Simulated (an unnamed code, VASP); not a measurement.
**Cross-check of Al8H9O15F3 (hydroxylated alpha-Al2O3(0001) with 6 of its OH changed to F) between VASP and the unnamed code**

One calculation is typed for both programs; each brings its own data sets. How far apart do they land? The cell is taken from a series of runs on this material, whose earlier steps may have relaxed, scaled, displaced or heated it; both programs get it as it stands.

Calculated with the unnamed code; plane waves, with VASP 6.6.1 beside it; PBE with D3(BJ).

### 1. The structure

The cell holds 70 atoms: 16 Al, 30 O, 6 F and 18 H. Its edges and angles: a = 9.580 Å, b = 9.580 Å, c = 22.300 Å, α = 90.0°, β = 90.0°, γ = 120.0°. It derives from Al2O3 (hydroxylated alpha-Al2O3(0001)). As first built, before any earlier steps moved the atoms or strained the cell (in the runner's words): corundum (0001), 2 x 2 cells, three layers of O, the outer two all OH (lattice constants typed as starting values near PBE's), lower atoms held; 6 top OH groups nearest the cell's middle replaced by F, eased by MACE. Vacuum lies along c.

### 2. VASP: single point, PBE with D3(BJ), pair 1

A single point takes one fixed geometry, so differences don't come from the geometry; what else differs is listed under the comparison.

Lines of VASP's logs that name or quote its potential files are left out.

File INCAR:

```
SYSTEM = Al8H9O15F3
PREC = Accurate
ENCUT = 520
EDIFF = 1E-06
NELM = 120
ISMEAR = -1
SIGMA = 0.025
LREAL = Auto
ALGO = Normal
GGA = PE
IVDW = 12
NBANDS = 200
LORBIT = 11
LWAVE = .FALSE.
LCHARG = .FALSE.
ISIF = 2
LASPH = .TRUE.
GGA_COMPAT = .FALSE.
EFERMI = MIDGAP
KPAR = 4
```

File POSCAR:

```
Al8H9O15F3
1.0
    9.5800000000      0.0000000000      0.0000000000
   -4.7900000000      8.2965200000      0.0000000000
    0.0000000000      0.0000000000     22.3000000000
Al O F H
16 30 6 18
Direct
    0.0046600000      0.9996700000      0.1450600000
    0.3407700000      0.1728900000      0.2274700000
    0.1724300000      0.3344700000      0.1296000000
    0.1732000000      0.3355500000      0.2442100000
    0.0072000000      0.5040200000      0.1434100000
    0.3381000000      0.6708800000      0.2278600000
    0.1806800000      0.8417700000      0.1301000000
    0.1743500000      0.8356400000      0.2445700000
    0.5093000000      0.0047800000      0.1435100000
    0.8403100000      0.1699000000      0.2299400000
    0.6721900000      0.3389200000      0.1289500000
    0.6744200000      0.3348200000      0.2425100000
    0.5026900000      0.5041700000      0.1444600000
    0.8399900000      0.6691900000      0.2261800000
    0.6754600000      0.8400300000      0.1284000000
    0.6700300000      0.8342100000      0.2424500000
    0.1602700000      0.9971300000      0.0889700000
    0.0068400000      0.1599200000      0.0907500000
    0.3459300000      0.3509900000      0.0885200000
    0.3288700000      0.3162200000      0.2823100000
    0.0172100000      0.3368800000      0.1859100000
    0.1718800000      0.1786900000      0.1863900000
    0.3263900000      0.4928800000      0.1862000000
    0.1596300000      0.4936300000      0.0878200000
    0.0216800000      0.6704600000      0.0869200000
    0.3514200000      0.8535900000      0.0894800000
    0.3289700000      0.8156600000      0.2830200000
    0.0186600000      0.8359300000      0.1868200000
    0.1706800000      0.6793000000      0.1867200000
    0.3296900000      0.9944100000      0.1866900000
    0.6638400000      0.0001500000      0.0896100000
    0.5103600000      0.1652800000      0.0895900000
    0.8434000000      0.3540000000      0.0865200000
    0.9997900000      0.1808300000      0.2840100000
    0.8272400000      0.3194800000      0.2834400000
    0.6804500000      0.0039500000      0.2827800000
    0.5189200000      0.3375600000      0.1858200000
    0.6748400000      0.1833900000      0.1859500000
    0.8288400000      0.4946600000      0.1843600000
    0.6570700000      0.4980900000      0.0875200000
    0.5079300000      0.6672700000      0.0914000000
    0.8466500000      0.8477700000      0.0892100000
    0.9949300000      0.6786600000      0.2825400000
    0.5183800000      0.8363100000      0.1866300000
    0.6718600000      0.6793100000      0.1866200000
    0.8288000000      0.9898600000      0.1877000000
    0.5006700000      0.1820000000      0.2801700000
    0.1923600000      0.0104000000      0.2812300000
    0.4986800000      0.6749000000      0.2799900000
    0.1911600000      0.5093900000      0.2808200000
    0.8203900000      0.8120100000      0.2823100000
    0.6868100000      0.5070400000      0.2796600000
    0.1007200000      0.9521100000      0.0521400000
    0.0272200000      0.1362200000      0.0506200000
    0.3456300000      0.2483400000      0.0878900000
    0.4278500000      0.4140500000      0.2925000000
    0.1122600000      0.4521700000      0.0489000000
    0.0738300000      0.6651600000      0.0504100000
    0.3578200000      0.7547600000      0.0872000000
    0.4334300000      0.9118700000      0.2898900000
    0.7692300000      0.0985400000      0.0872600000
    0.5290700000      0.1315200000      0.0508900000
    0.8534500000      0.4100800000      0.0491900000
    0.0078700000      0.0848700000      0.2903800000
    0.9255000000      0.4213300000      0.2908900000
    0.7243300000      0.0326700000      0.3228900000
    0.5922200000      0.4557300000      0.0515200000
    0.5164100000      0.6479300000      0.0493900000
    0.8409700000      0.7428200000      0.0878000000
    0.9741100000      0.6988600000      0.3231400000
```

File KPOINTS:

```
Automatic mesh
0
Gamma
2 2 1
0 0 0
```

Potentials, in the order of the species: Al, O, F and H (PBE family, release 64).

Run with:

```bash
> mpirun -np 8 vasp_std
```

Numbers of over 12 decimals in the logs are rounded to 6 here.

Log:

```text
[banner, memory and clock lines left out]
running    8 mpi-ranks, on    1 nodes
[...]
|                                                                             |
|           W    W    AA    RRRRR   N    N  II  N    N   GGGG   !!!           |
|           W    W   A  A   R    R  NN   N  II  NN   N  G    G  !!!           |
|           W    W  A    A  R    R  N N  N  II  N N  N  G       !!!           |
|           W WW W  AAAAAA  RRRRR   N  N N  II  N  N N  G  GGG   !            |
|           WW  WW  A    A  R   R   N   NN  II  N   NN  G    G                |
|           W    W  A    A  R    R  N    N  II  N    N   GGGG   !!!           |
|                                                                             |
|     For optimal performance we recommend to set                             |
|       NCORE = 2 up to number-of-cores-per-socket                            |
|     NCORE specifies how many cores store one orbital (NPAR=cpu/NCORE).      |
|     This setting can greatly improve the performance of VASP for DFT.       |
|     The default, NCORE=1 might be grossly inefficient on modern             |
|     multi-core architectures or massively parallel machines. Do your        |
|     Unfortunately you need to use the default for GW and RPA                |
|     calculations (for HF NCORE is supported but not extensively tested      |
|     yet).                                                                   |
|                                                                             |

 LDA part: xc-table for (Slater+PW92), standard interpolation
 POSCAR, INCAR and KPOINTS ok, starting setup
[...]
entering main loop
       N       E                     dE             d eps       ncg     rms          rms(c)
DAV:   1     0.278389671103E+04    0.27839E+04   -0.12482E+05  1688   0.118E+03
DAV:   2    -0.341677996001E+02   -0.28181E+04   -0.27005E+04  2160   0.312E+02
DAV:   3    -0.476214634593E+03   -0.44205E+03   -0.43997E+03  1968   0.127E+02
DAV:   4    -0.487044546139E+03   -0.10830E+02   -0.10798E+02  1960   0.236E+01
[...]
DAV:  28    -0.437497186670E+03   -0.17496E-05   -0.15166E-07  1240   0.199E-03    0.528E-04
DAV:  29    -0.437497187691E+03   -0.10213E-05   -0.19229E-07  1216   0.125E-03    0.546E-04
DAV:  30    -0.437497188209E+03   -0.51749E-06    0.11201E-08  1248   0.558E-04
   1 F= -.44530610E+03 E0= -.44530610E+03  d E =0.000000E+00
```

From OUTCAR (step 2):

```text
 POSITION                                       TOTAL-FORCE (eV/Angst)
 -----------------------------------------------------------------------------------
     -4.74378      8.29378      3.23484        -0.025318      0.071783     -0.157325
      2.43643      1.43439      5.07258        -0.028334      0.011497     -0.001395
      0.04977      2.77494      2.89008        -0.068578     -0.020489     -0.143603
      0.05197      2.78390      5.44588         0.011948     -0.041334      0.003049
     -2.34528      4.18161      3.19804         0.020075     -0.084802     -0.067689
      0.02548      5.56597      5.08128        -0.028172      0.012773     -0.009346
     -2.30116      6.98376      2.90123        -0.015289     -0.036795     -0.193061
     -2.33244      6.93290      5.45391         0.017419     -0.063579     -0.002867
      4.85620      0.03966      3.20027         0.045873      0.109487     -0.130133
      7.23635      1.40958      5.12766        -0.012056      0.008827      0.015571
      4.81615      2.81186      2.87559        -0.038350     -0.085733     -0.221028
      4.85716      2.77784      5.40797         0.043016     -0.021242     -0.014638
      2.40080      4.18286      3.22146         0.077327      0.001661     -0.177355
      4.84168      5.55195      5.04381         0.037437      0.001909     -0.014511
[...]
-----------------------------------------------------------------------------------
    total drift:                                0.011048      0.005425      0.002131

  FREE ENERGIE OF THE ION-ELECTRON SYSTEM (eV)
  ---------------------------------------------------
  free  energy   TOTEN  =      -445.3060995054 eV

  energy  without entropy=     -445.3060995054  energy(sigma->0) =     -445.30609951
```

### 3. The unnamed code: single point, PBE with D3(BJ), pair 1

The unnamed code runs on its default PAW (the set named soft_2) files.

The same cell, functional, mesh and smearing now go to the unnamed code, which takes its cutoff from its data sets.

File input.yaml:

```yaml
crystal:
  lattice:
    - [9.58, 0.0, 0.0]
    - [-4.79, 8.29652, 0.0]
    - [0.0, 0.0, 22.3]
  atoms:
    - { symbol: Al, position: [0.00466, 0.99967, 0.14506] }
    - { symbol: Al, position: [0.34077, 0.17289, 0.22747] }
    - { symbol: Al, position: [0.17243, 0.33447, 0.1296] }
    - { symbol: Al, position: [0.1732, 0.33555, 0.24421] }
    - { symbol: O, position: [0.16027, 0.99713, 0.08897] }
    - { symbol: O, position: [0.00684, 0.15992, 0.09075] }
    - { symbol: O, position: [0.34593, 0.35099, 0.08852] }
    - { symbol: F, position: [0.50067, 0.182, 0.28017] }
    - { symbol: O, position: [0.32887, 0.31622, 0.28231] }
    - { symbol: F, position: [0.19236, 0.0104, 0.28123] }
    - { symbol: O, position: [0.01721, 0.33688, 0.18591] }
    - { symbol: O, position: [0.17188, 0.17869, 0.18639] }
    - { symbol: O, position: [0.32639, 0.49288, 0.1862] }
    - { symbol: Al, position: [0.0072, 0.50402, 0.14341] }
    - { symbol: Al, position: [0.3381, 0.67088, 0.22786] }
    - { symbol: Al, position: [0.18068, 0.84177, 0.1301] }
    - { symbol: Al, position: [0.17435, 0.83564, 0.24457] }
    - { symbol: O, position: [0.15963, 0.49363, 0.08782] }
    - { symbol: O, position: [0.02168, 0.67046, 0.08692] }
    - { symbol: O, position: [0.35142, 0.85359, 0.08948] }
    - { symbol: F, position: [0.49868, 0.6749, 0.27999] }
    - { symbol: O, position: [0.32897, 0.81566, 0.28302] }
    - { symbol: F, position: [0.19116, 0.50939, 0.28082] }
    - { symbol: O, position: [0.01866, 0.83593, 0.18682] }
    - { symbol: O, position: [0.17068, 0.6793, 0.18672] }
    - { symbol: O, position: [0.32969, 0.99441, 0.18669] }
    - { symbol: Al, position: [0.5093, 0.00478, 0.14351] }
    - { symbol: Al, position: [0.84031, 0.1699, 0.22994] }
    - { symbol: Al, position: [0.67219, 0.33892, 0.12895] }
    - { symbol: Al, position: [0.67442, 0.33482, 0.24251] }
    - { symbol: O, position: [0.66384, 0.00015, 0.08961] }
    - { symbol: O, position: [0.51036, 0.16528, 0.08959] }
    - { symbol: O, position: [0.8434, 0.354, 0.08652] }
    - { symbol: O, position: [0.99979, 0.18083, 0.28401] }
    - { symbol: O, position: [0.82724, 0.31948, 0.28344] }
    - { symbol: O, position: [0.68045, 0.00395, 0.28278] }
    - { symbol: O, position: [0.51892, 0.33756, 0.18582] }
    - { symbol: O, position: [0.67484, 0.18339, 0.18595] }
    - { symbol: O, position: [0.82884, 0.49466, 0.18436] }
    - { symbol: Al, position: [0.50269, 0.50417, 0.14446] }
    - { symbol: Al, position: [0.83999, 0.66919, 0.22618] }
    - { symbol: Al, position: [0.67546, 0.84003, 0.1284] }
    - { symbol: Al, position: [0.67003, 0.83421, 0.24245] }
    - { symbol: O, position: [0.65707, 0.49809, 0.08752] }
    - { symbol: O, position: [0.50793, 0.66727, 0.0914] }
    - { symbol: O, position: [0.84665, 0.84777, 0.08921] }
    - { symbol: O, position: [0.99493, 0.67866, 0.28254] }
    - { symbol: F, position: [0.82039, 0.81201, 0.28231] }
    - { symbol: F, position: [0.68681, 0.50704, 0.27966] }
    - { symbol: O, position: [0.51838, 0.83631, 0.18663] }
    - { symbol: O, position: [0.67186, 0.67931, 0.18662] }
    - { symbol: O, position: [0.8288, 0.98986, 0.1877] }
    - { symbol: H, position: [0.10072, 0.95211, 0.05214] }
    - { symbol: H, position: [0.02722, 0.13622, 0.05062] }
    - { symbol: H, position: [0.34563, 0.24834, 0.08789] }
    - { symbol: H, position: [0.42785, 0.41405, 0.2925] }
    - { symbol: H, position: [0.11226, 0.45217, 0.0489] }
    - { symbol: H, position: [0.07383, 0.66516, 0.05041] }
    - { symbol: H, position: [0.35782, 0.75476, 0.0872] }
    - { symbol: H, position: [0.43343, 0.91187, 0.28989] }
    - { symbol: H, position: [0.76923, 0.09854, 0.08726] }
    - { symbol: H, position: [0.52907, 0.13152, 0.05089] }
    - { symbol: H, position: [0.85345, 0.41008, 0.04919] }
    - { symbol: H, position: [0.00787, 0.08487, 0.29038] }
    - { symbol: H, position: [0.9255, 0.42133, 0.29089] }
    - { symbol: H, position: [0.72433, 0.03267, 0.32289] }
    - { symbol: H, position: [0.59222, 0.45573, 0.05152] }
    - { symbol: H, position: [0.51641, 0.64793, 0.04939] }
    - { symbol: H, position: [0.84097, 0.74282, 0.0878] }
    - { symbol: H, position: [0.97411, 0.69886, 0.32314] }
kpoints:
  mp_grid: { grid: [2, 2, 1] }
hamiltonian:
  xc: pbe
  dispersion: d3bj
scf:
  occupations: { method: fermi_dirac, width: 0.025 }
output:
  forces: true
```

Run with:

```bash
> dft run input.yaml --threads 4 --pin off --max-ram 8192MiB --backend cpu --events-out ev --progress --plain --runs-dir out
```

Log:

```text
Engine: dft, aarch64-unknown-linux-gnu
Pseudopotentials: kind: paw
Pseudopotential: Al, paw, valence charge 3, recommended cutoff 420 eV (normal), Al.paw
Pseudopotential: O, paw, valence charge 6, recommended cutoff 420 eV (normal), O.paw
Pseudopotential: F, paw, valence charge 7, recommended cutoff 420 eV (normal), F.paw
Pseudopotential: H, paw, valence charge 1, recommended cutoff 420 eV (normal), H.paw
Functional definition: PBE
  parameter kappa = 0.804
  parameter beta = 0.066725
  exchange = pbe_x(kappa = kappa, mu = beta*pi^2/3)
  correlation = pbe_c(beta = beta)
Crystal: 70 atoms, lattice volume = 1772.419 Å³
Basis set: ecut = 420 eV, 34605 PW (Γ), exchange–correlation on 144×144×300 points (8 copies of the dense FFT grid, shifted against one another)
Bands: 214, of which v1, the nominal top of the filled ones, is band 144 counted from 1 (143 counted from 0)
Symmetry: 1 space group operations
Space group: P1 (ITA 1), of the structure as read, at distance tolerance 1.2e-4 Å
k-points: 4
Non-local potential: Al, projectors of the file, l = 0: 2, l = 1: 2, l = 2: 1
Non-local potential: O, projectors of the file, l = 0: 2, l = 1: 2, l = 2: 1
Non-local potential: F, projectors of the file, l = 0: 2, l = 1: 2, l = 2: 1
Non-local potential: H, projectors of the file, l = 0: 2, l = 1: 1
PAW form: soft (Blöchl's): semilocal exchange-correlation on the pseudo side does not see the compensation charge
PAW one-centre angular grid: Al, 110 points (default); XC on 64 Gauss nodes
PAW one-centre angular grid: O, 110 points (default); XC on 64 Gauss nodes
PAW one-centre angular grid: F, 110 points (default); XC on 64 Gauss nodes
PAW one-centre angular grid: H, 110 points (default); XC on 64 Gauss nodes
Initial density: superposition of atomic densities (neutral atoms: chi_scale 0, normalization atom), corrected by the library's trained network
Initial wavefunctions: pseudopotential atomic-orbital guess
Functional: x = pbe(κ = 0.804, μ = 0.219515), c = pbe(β = 0.066725)
SCF iter   1: F=—  HF=-30832.062477 eV  |F-HF|=—  |Δ(HF+E_count)|=         —  Δρ=1.67e-3  dr2=1.01e-1  ethr=1.77e-3  ⟨swp⟩=7.2  Hψ=4235  notcnv=0  defer=181
preconditioner: auto → Resta (q_TF=auto, 2.015 Å⁻¹)  ε∞=1.9  [insulator: Δε(μ)=4.546 eV  Ē_g=16.141 eV  σ=0.025 eV  W_gap=1.00  n_scr=224 (ndim 8)  ℏωp=15.0 eV  f_vac=0.665  D(μ)=0.00/eV (n_scr^D=0)  ε∞_Penn≈1.9  vacuum switching on, ρ_ref=1.9e-2 e/Å³]
SCF iter   2: F=—  HF=-30832.037378 eV  |F-HF|=—  |Δ(HF+E_count)|=   2.51e-2  Δρ=9.13e-4  dr2=1.50e-2  ethr=3.52e-5  ⟨swp⟩=3.5  Hψ=1486  notcnv=0  defer=251
SCF iter   3: F=—  HF=-30832.039674 eV  |F-HF|=—  |Δ(HF+E_count)|=   2.30e-3  Δρ=4.44e-4  dr2=3.09e-3  ethr=5.20e-6  ⟨swp⟩=3.0  Hψ=1199  notcnv=0  defer=59
automatic band count: iteration 3 solves 166 bands in place of 214: the levels show a gap, and the empty bands left out lie too high to hold charge; the band table lists the bands solved (type scf.n_extra_bands for more)
SCF iter   4: F=—  HF=-30832.040225 eV  |F-HF|=—  |Δ(HF+E_count)|=   5.52e-4  Δρ=1.50e-4  dr2=2.65e-4  ethr=1.07e-6  ⟨swp⟩=3.0  Hψ=1196  notcnv=0  defer=59
SCF iter   5: F=—  HF=-30832.040382 eV  |F-HF|=—  |Δ(HF+E_count)|=   1.57e-4  Δρ=3.91e-5  dr2=2.05e-5  ethr=9.21e-8  ⟨swp⟩=3.0  Hψ=1188  notcnv=0  defer=59
SCF iter   6: F=—  HF=-30832.040124 eV  |F-HF|=—  |Δ(HF+E_count)|=   2.58e-4  Δρ=1.34e-5  dr2=1.80e-6  ethr=7.13e-9  ⟨swp⟩=2.0  Hψ=1215  notcnv=0  defer=59
SCF iter   7: F=—  HF=-30832.040126 eV  |F-HF|=—  |Δ(HF+E_count)|=   2.25e-6  Δρ=3.61e-6  dr2=1.54e-7  ethr=6.25e-10  ⟨swp⟩=2.0  Hψ=1156  notcnv=0  defer=59
SCF iter   8: F=-30832.040127 eV  HF=-30832.040127 eV  |F-HF|=1.62e-9  |Δ(HF+E_count)|=   4.28e-7  Δρ=1.07e-6  dr2=1.34e-8  ethr=3.47e-11  ⟨swp⟩=4.8  Hψ=2344  notcnv=0
SCF 1 converged in 8 iterations: F = -30832.040127 eV  dr2 = 1.34e-8
  greatest PAW one-centre occupation: 0.930 electrons in one spin orbital (limit 2), on the F atom at site 22 (counted from 0), in its partial waves of l = 0
SCF converged after 8 iterations
Free energy (F): -30832.040127 eV
Harris-Foulkes:  -30832.040127 eV  (|F-HF|=1.62e-9)
Internal energy: -30832.040127 eV  (E = F + TS)
E sigma→0 (E₀):  -30832.040127 eV
Fermi energy:    -0.684755 eV
--- Per-component energies (eV) ---
  E_band       = -2836.527290
  E_kinetic    = 7275.526109
  E_local      = -197260.074480  (includes V_loc(G=0)·N_el)
  E_nonlocal   = 2060.332862
  E_hartree    = 95407.992573
  E_xc         = -3528.417167
  E_vxc        = -4162.756431  (∫ρ·V_xc dr)
  E_paw        = -13456.332138  (= ΣΔE_a)
  E_vpaw       = -1565.614496  (= ΣTr[D̂ρ^β])
  E_aug_tail   = 0.066492  (compensation charges beyond the density's cutoff)
  E_ewald      = 78676.675081
  E_disp       = -7.809460  (pairwise vdW)
  E_smearing   = -0.000000  (= −TS)
  E_closure    = 0.000000  (closes the sum)
  Σ components = -30832.040127   (vs F -30832.040127, Δ=0.00e0)
--- Forces (eV/Å), atoms counted from 1 ---
  atom   1  Al    -0.01694410     0.05657932    -0.16414984
  atom   2  Al    -0.00234756     0.00397075     0.00286581
  atom   3  Al    -0.05400493    -0.03378544    -0.15246617
  atom   4  Al     0.00535908    -0.00113547    -0.00825955
  atom   5  O      0.08731645     0.05229610     0.05886527
  atom   6  O     -0.01890793     0.07989004     0.00519367
  atom   7  O     -0.05262915    -0.07445427     0.05347691
  atom   8  F      0.00280928    -0.00368478     0.01071248
  atom   9  O     -0.00187337    -0.01123080     0.00784446
  atom  10  F     -0.00424186     0.00146929     0.00852129
  atom  11  O      0.00331818    -0.00183652     0.00266865
  atom  12  O     -0.00483280     0.00269095     0.00016062
  atom  13  O     -0.00434197    -0.00668137     0.00259819
  atom  14  Al     0.01530515    -0.08494260    -0.08459697
  atom  15  Al     0.00000620     0.00291358    -0.00162064
  atom  16  Al    -0.01470380    -0.05513424    -0.20462341
  atom  17  Al     0.00078363    -0.00041845    -0.00347345
  atom  18  O      0.00657558     0.06824594     0.01504560
  atom  19  O     -0.05442798    -0.03342742     0.04896571
  atom  20  O     -0.05799638    -0.03202438     0.06718119
  atom  21  F     -0.00008155    -0.00286545     0.00936388
  atom  22  O     -0.00795895    -0.01447741     0.00879114
  atom  23  F     -0.00498619     0.00004757     0.01084738
  atom  24  O      0.00602355    -0.00054495     0.00290089
[...]
atom  63  H     -0.03772874     0.01276828     0.17588578
  atom  64  H      0.00726193    -0.01139260     0.00122649
  atom  65  H      0.00873205     0.01771394     0.00021434
  atom  66  H     -0.00197751    -0.00142383     0.00471985
  atom  67  H      0.01809873     0.00805219     0.13941164
  atom  68  H      0.03954074     0.03247934     0.13042577
  atom  69  H     -0.05986793     0.03073318    -0.03467428
  atom  70  H      0.00274024    -0.00045670    -0.00510165
  max |Σ_I F_I| component: 4.08e-5 eV/Å
```

The job ended after 24 s (4 threads of Arm Neoverse V2, shared host; peak memory 6.3 GiB).

Reading the cycles: dr2 is the Hartree energy of the density residual (eV), the measure of convergence; HF is the Harris–Foulkes estimate of the energy, which meets the free energy F at convergence.

[end of part 1 of 2]

[Lines on the potential files, build, host, timing and source positions are cut from VASP's logs without a mark.]

[Logs are printed without paths, hosts, clocks, repeated set-up lines and the standing remarks that a program may print on its own settings, such as how far it seeks lower states.]

[Hosts, paths, dates, database ids (printed as entryN), source tags and the programs' standing remarks are cut or masked in the printed files.]

[VASP runs that did not converge can be left out without a line of their own.]
